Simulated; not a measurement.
# Relaxing rubidium (fcc)

Method: DFT, BLYP, plane waves (420 eV) with PAW, scalar-relativistic. The PAW files were generated under PBE, with cores re-solved for the functional.

k-point mesh 8×8×8, Fermi-Dirac smearing 0.1 eV, no spin polarisation. Cell and atoms relax.

Starting structure:

```cif
data_structure
_symmetry_space_group_name_H-M 'P 1'
_symmetry_Int_Tables_number 1
_cell_length_a 4.9757
_cell_length_b 4.9757
_cell_length_c 4.9757
_cell_angle_alpha 60.000
_cell_angle_beta 60.000
_cell_angle_gamma 60.000
_cell_volume 87.10
loop_
_atom_site_label
_atom_site_type_symbol
_atom_site_fract_x
_atom_site_fract_y
_atom_site_fract_z
_atom_site_occupancy
Rb1 Rb 0.00000 0.00000 0.00000 1
```

Problem. What cell does the relaxation end in?

Solution. Fm-3m with a = 7.265 Å; 95.87 Å³ per atom against 87.10 at the start (10.1 %).

Problem. How much energy does the relaxation gain?

Solution. 6.9 meV per atom.

Path of the relaxation (the plane waves are chosen anew near the end, which can shift the energy a little):

```csv
step,E − E(final) (meV/atom),V (Å³/atom),P (GPa),max force (eV/Å)
0,6.91,87.104,0.27,0.000
1,5.69,87.868,0.24,0.000
2,0.10,94.948,0.03,0.000
3,0.01,95.870,0.00,0.000
4,0.00,95.870,0.00,0.000
```

Time and hardware: the BLYP relaxation behind this took 2 s (wall time) on 2 threads of Intel Xeon 6975P-C (Granite Rapids). The host was shared, so the time is rough. The program was a development build.
